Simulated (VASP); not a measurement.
Set up this calculation in VASP 6.6.1, as the native input.

```
Task                   : electron localisation function
Functional             : LDA
Potentials or basis    : VASP PAW LDA potentials, release 54 (Hf)
Cutoff                 : 500 eV
k mesh                 : 10 × 10 × 1
Occupations            : gaussian, width 0.1 eV
Spin                   : collinear spin, ferromagnetic start
Starting moments       : [0.5] μB
Further INCAR settings : ALGO = Fast; EDIFF = 1e-07
```

The structure of Hf lies in POSCAR:

```
Hf
1.0
    2.9335200000      0.0000000000      0.0000000000
   -1.4667600000      2.5405000000      0.0000000000
    0.0000000000      0.0000000000     23.8000000000
Hf
1
Cartesian
    0.0000000000      0.0000000000      7.0000560000
```

The cell was built by a generator and needn't be a form met in nature.

The input as run:

INCAR

```
SYSTEM = Hf
  PREC = Accurate
  ENCUT = 500
  EDIFF = 1E-7
  ISMEAR = 0
  SIGMA = 0.1
  LREAL = .FALSE.
  LASPH = .TRUE.
  NELM = 80
  ALGO = Fast
  ISIF = 2
  LWAVE = .FALSE.
  LCHARG = .TRUE.
  ISPIN = 2
  MAGMOM = 0.5
  LORBIT = 11
  LMAXMIX = 4
  GGA = CA
  LELF = .TRUE.
```

KPOINTS

```
regular mesh
0
G
  10 10 1
  0 0 0
```

Potentials or basis: VASP PAW LDA potentials, release 54 (Hf).

The run is started by

```sh
$ cat potpaw_LDA.54/Hf/POTCAR > POTCAR
$ mpirun -np 1 vasp_std > vasp.out
```

Results of the run:

```yaml
Band_gap_on_the_k_mesh: none (metal or under the smearing width)
Net_moment: 0.00 μB per cell
Valence_electrons_inside_the_program's_atomic_spheres: Hf 3.08
```

Run time: 74 s on 1 thread of Intel(R) Xeon(R) Platinum 8488C (Sapphire Rapids), on a shared host, peak memory 0.26 GiB.
